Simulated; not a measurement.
The guess for Ga4As3P was proposed by analogy with related compounds (I-42m, No. 121). Its size is a guess.

```
Ga P As
1.0
    -2.80000    2.80000    5.60000
     2.80000   -2.80000    5.60000
     2.80000    2.80000   -5.60000
Ga P As
4 1 3
Cartesian
  1.3720 1.3720 -1.3776
  1.4280 1.4280 4.2224
  1.4280 -1.4280 6.9776
  -1.4280 1.4280 6.9776
  0.0000 0.0000 0.0000
  2.8000 0.0000 2.8000
  0.0000 2.8000 2.8000
  0.0000 0.0000 5.6000
```

Level of theory: DFT PBE, scalar-relativistic, plane waves, PAW. Cutoff 420 eV, Gaussian smearing, Γ-centred meshes. Cell and atoms relax first on a coarse mesh, the cell is then made exact in the group found at 0.06 to 0.08 Å, and last on a converged mesh; the steps can't lower the symmetry of their start. No spin polarisation.

A guess keeps its type if space group and coordination stay and the shape of the cell changes little (axis ratios within about 15 %, angles within 6°); the volume may change.

**Question.** Does it keep its structure type, or change into something else?

**Answer.** It keeps its type. The symmetry stays I-42m (No. 121). The volume per atom grows by 4.5 %, from 22.0 to 23.0 Å³. The shortest distance goes from 2.38 Å (Ga–P) to 2.40 Å (Ga–P). The ratio c/a of the conventional cell changes by a factor of 1.00. Counting neighbours within 15 % of an atom's shortest distance, the start has As 4, Ga 4, P 4 and the end As 4, Ga 4, P 4.

Energies over the elements count from the elements' standard structures at the same level, with no fitted energy shifts. The references include black phosphorus.

**Question.** At what energy does it end?

**Answer.** −0.368 eV/atom. It lies below the elements, which doesn't yet make it stable against other compounds or structures.

The last run used a 10×10×10 mesh for its 8-atom cell and Gaussian smearing of 0.02 eV. The reference forms of As and P are held partly by dispersion forces, which this level lacks. A later test with randomly moved atoms came back to the same energy, though modes that don't fit the test's cell weren't probed.

Run times: of two of the runs behind this (PBE cell relaxation; inputs of 8 atoms), the shorter took 38 s of wall time and the longer 6.7 min, on one thread of Intel Xeon Platinum 8259CL (Skylake/Cascade Lake). Launch command: `dft run input.yaml --threads 1 --pin off --max-ram 2560MiB --backend cpu --events-out ev --progress --plain --runs-dir out`. The hosts were shared with other jobs. The program was a development build.
